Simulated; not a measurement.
Theory: DFT PBE, scalar-relativistic, plane waves, PAW. All cells share a 420 eV cutoff and Γ-centred k meshes spaced about 0.3 Å⁻¹ or finer (0.25 for metals, 2π included). No spin polarisation.

This relaxed BaMgF4 cell comes from a structure search over trial cells.

```
Ba Mg F
1.0
    -4.00630    4.00630    3.63908
     4.00630   -4.00630    3.63908
     4.00630    4.00630   -3.63908
Ba Mg F
2 2 8
Direct
  0.00000 0.00000 0.00000
  0.75000 0.25000 0.50000
  0.50000 0.50000 0.00000
  0.25000 0.75000 0.50000
  0.50235 0.32639 0.17596
  0.07639 0.40044 0.32404
  0.15044 0.32639 0.82404
  0.07639 0.75235 0.67596
  0.24765 0.92361 0.32404
  0.67361 0.49765 0.82404
  0.59956 0.92361 0.67596
  0.67361 0.84956 0.17596
```

**Question.** Is this structure dynamically stable?

**Answer.** As far as tested, yes. The phonons at Γ show no imaginary mode. After random moves of the atoms it relaxes back. Other q points weren't tested. The optical modes at Γ run from 59 to 558 cm⁻¹ without the long-range field that lifts LO modes in polar insulators. The cell is of the zircon type. Around Ba lie 8 F at 2.66–2.76 Å and 2 Mg at 3.64 Å; Mg is surrounded by 4 F at 1.89 Å and 2 Ba at 3.64 Å; F is surrounded by 1 Mg at 1.89 Å and 2 Ba at 2.66–2.76 Å.

Wall times, where recorded: PBE cell relaxation (12 atoms), 59 s on one thread; PBE phonon run, 4 min on 3 threads. They ran on Intel Xeon 6975P-C (Granite Rapids). The times give a sense of scale, and aren't a controlled comparison. The hosts were shared, and the program was a development build.
